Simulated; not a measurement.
## Is this CdHg₂O₃ structure stable?

The structure comes from a generated guess, relaxed at this level; another structure or a mixture of phases may lie lower.

Theory: DFT PBE, scalar-relativistic, plane waves, PAW. The final run on the 6-atom cell used 420 eV, a Γ-centred 10×10×4 mesh, 0.02 eV smearing and no spin polarisation.

```yaml
crystal:
  lattice:
    - [3.08809, -1.79365, 0.00000]
    - [3.08809, 1.79365, 0.00000]
    - [-1.94444, 0.00000, 9.13096]
  atoms:
    - { symbol: Cd, position: [0.18125, 0.81875, 0.00000] }
    - { symbol: Hg, position: [0.78280, 0.92345, 0.32282] }
    - { symbol: Hg, position: [0.07655, 0.21720, 0.67718] }
    - { symbol: O, position: [0.44893, 0.11693, 0.87130] }
    - { symbol: O, position: [0.88307, 0.55107, 0.12870] }
    - { symbol: O, position: [0.62740, 0.37260, 0.50000] }
```

The zero of energy is the elements' standard structures at the same level (O₂ as a molecule); no fitted shifts are applied. The references include crystalline Hg.

Q: These tests were run: energy against the elements; random kick, then relaxation without symmetry; phonons on a 2×2×1 q mesh. What do they show?

A:

```
                                         test                                                                                    result
                  energy against the elements                                                                            −0.547 eV/atom
random kick, then relaxation without symmetry                                                                                   returns
                    phonons on a 2×2×1 q mesh  no imaginary mode on the mesh, but the interpolation dips to 20i cm⁻¹ between its points
```

It fails none of these tests outright. Other phases of the system weren't compared here, so this isn't yet thermodynamic stability. Undecided within the accuracy: phonons on a 2×2×1 q mesh.

Spin–orbit coupling, which can matter for Hg, is left out. The kick test ran on a coarse mesh. The run for the phonons used a 10×10×4 k mesh.

Wall-clock times, where recorded: PBE single point (6 atoms), 2.4 s; PBE cell relaxation (6 atoms), 24 s; PBE phonon run, 17 min. They ran on 4 threads of Intel Xeon Platinum 8259CL (Skylake/Cascade Lake). Launch command: `dft run input.yaml --threads 4 --pin off --max-ram 8192MiB --backend cpu --events-out ev --progress --plain --runs-dir out`. Each time covers all that its run computed. The hosts were shared, so the times are rough. The program was a development build.
